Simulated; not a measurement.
**H4NF: Core-level photoemission**

Cell: a structure deposited in the COD, ions relaxed with PBE at fixed cell, repeated to a supercell; a hole's nearest image is 7.2 Å away.

Space group P6_3mc (No. 186); a = 4.4360, c = 7.1580 Å, γ = 120.00°.

| site | Wyckoff | site symmetry | x | y | z |
| --- | --- | --- | --- | --- | --- |
| H1 | 2b | 3m. | 0.3333 | 0.6667 | 0.7727 |
| H7 | 6c | .m. | 0.4623 | 0.5377 | 0.5769 |
| N25 | 2b | 3m. | 0.3333 | 0.6667 | 0.6257 |
| F31 | 2b | 3m. | 0.3333 | 0.6667 | 0.0024 |

One atom of each set is listed; the run and its k-mesh use a cell of 36 atoms with edges of 7.68, 7.68, 7.16 Å.

The numbers come from a DFT calculation (PBE, plane waves and PAW, scalar-relativistic, 420 eV cutoff, Γ-centred 3×3×3 k-points, fixed occupations).

Each value is a total-energy difference between the cell with one core hole and the ground state (ΔSCF), counted from the top of the valence band. The cell with the hole is spin-polarised, as the shell with the hole is left with one unpaired spin. The periodic images are corrected with the calculated ε∞ = 1.79, 1.79, 1.79.

Question: What binding energies does the calculation give for N 1s, F 1s?

Answer: 

```json
{"line": "N 1s", "atom": "25", "first shell": "4 H at 1.05 Å", "E_B (eV)": "397.1"}
{"line": "F 1s", "atom": "31", "first shell": "4 N at 2.70–2.71 Å; also 4 H at 1.64–1.66 Å", "E_B (eV)": "680.2"}
```

The program doubts some values: the potential far from the hole hasn't levelled off. Absolute PBE values can be off by an eV or more. Multiplets, satellites and widths aren't calculated.

Hardware: 1 thread of Intel Xeon Platinum 8488C (Sapphire Rapids) (x86_64; 48 cores open to the job, memory cap 2.5 GiB, no GPU), a shared host with a load of 0.4 a core. Wall time 1.7 min, CPU time 1.7 min, peak memory 0.92 GiB.
